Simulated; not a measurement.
# Relaxation: BaFeO$_{3}$

Launch command:

```bash
dft run input.yaml --threads 2 --pin off --max-ram 3584MiB --backend cpu --events-out ev --progress --plain --runs-dir out
```

input.yaml:

```yaml
crystal:
  lattice:
    - [4.02998046, 0.0, 0.0]
    - [0.0, 4.02998046, 0.0]
    - [0.0, 0.0, 4.02998046]
  atoms:
    - { symbol: Ba, position: [0.0, 0.0, 0.0] }
    - { symbol: Fe, position: [0.5, 0.5, 0.5], spin: 4, spin_axis: [0.08382, 0.32734, 0.94118] }
    - { symbol: O, position: [0.5, 0.5, 0.0] }
    - { symbol: O, position: [0.0, 0.5, 0.5] }
    - { symbol: O, position: [0.5, 0.0, 0.5] }
kpoints:
  mp_grid: { grid: [6, 6, 6], shift: [0, 0, 0] }
magnetization:
  noncollinear: true
  spin_orbit: true
scf:
  occupations: { method: fermi_dirac }
  lower_state_search: "off"
hamiltonian:
  pseudopotentials: { kind: paw_fr }
  xc: pbe
basis:
  ecutwfc: 420
  fft_grid_basis: typed
relax:
  max_steps: 40
  cell: { p_target: 0.0 }
  f_tol: 0.03
output:
  forces: true
  stress: true
  eigenvalues: true
  bader: true
  populations: true
  elf: true
  write_potential: true
  volumetric_format: npy
  dos:
    e_range: [-12, 8]
    de: 0.05
    projected: { site_lists: { Ba: [Ba], Fe: [Fe], O: [O] } }
    method: { smearing: { sigma: 0.1, scheme: gaussian } }
checkpoint:
  read: saved_state
```

Origin of the cell: a known structure type with other elements, at an estimated volume, so it need not be a known compound.

The smearing width isn't typed, so it takes its default of 0.1 eV.

The saved state is a converged single point of the same cell, with its larger moments on Fe2 (non-collinear), O3 (non-collinear), O4 (non-collinear), O5 (non-collinear).

Steps («new basis» is an SCF on plane waves selected anew at the same cell):

```tsv
step	ΔF (meV/atom)	max force component (eV/Å)	P (GPa)	volume (Å³)	SCF iterations	step was
1	0.0	0.000	-6.70	65.45	14	accepted
2	-16.6	0.000	-1.29	62.61	8	accepted
3	-17.5	0.000	0.10	61.97	8	accepted
4	-17.5	0.000	0.00	62.02	6	accepted
5	-15.7	0.000	-0.26	62.02	8	new basis
6	-15.8	0.000	0.00	61.90	6	accepted
7	-15.7	0.000	-0.01	61.90	7	new basis
```

Before:

Space group Pm-3m (No. 221); the run's cell has a = 4.030 Å, b = 4.030 Å, c = 4.030 Å, α = 90.00°, β = 90.00°, γ = 90.00°. Shortest distances: Fe–O 2.01 Å, Ba–O 2.85 Å, O–O 2.85 Å, Ba–Fe 3.49 Å.

After:

Space group Pm-3m (No. 221); the run's cell has a = 3.956 Å, b = 3.956 Å, c = 3.956 Å, α = 90.00°, β = 90.00°, γ = 90.00°. Shortest distances: Fe–O 1.98 Å, O–O 2.80 Å, Ba–O 2.80 Å, Ba–Fe 3.43 Å.

```
CELL_PARAMETERS angstrom
3.95566 0.00000 -0.00001
0.00000 3.95568 -0.00003
-0.00001 -0.00003 3.95581
ATOMIC_POSITIONS crystal
Ba 0.00000 0.00000 0.00000
Fe 0.50000 0.50000 0.50000
O 0.50000 0.50000 0.00000
O 0.00000 0.50000 0.50000
O 0.50000 0.00000 0.50000
```

```yaml
Free_energy_lowered_by: 15.7 meV/atom
Volume_change: -5.43 %
Final_pressure: -0.01 GPa
Relaxation_steps_listed: 7
Formation_energy_elements_under_the_same_functional_gases_as_molecules_uncorrected: -1.904 eV/atom
Total_moment: 3.73 μB
```

Caveats: the relaxation held the start's symmetry, so the end may be a saddle point.

The run took 630 s of wall time on 2 CPU thread(s) of a shared host, from a saved density.
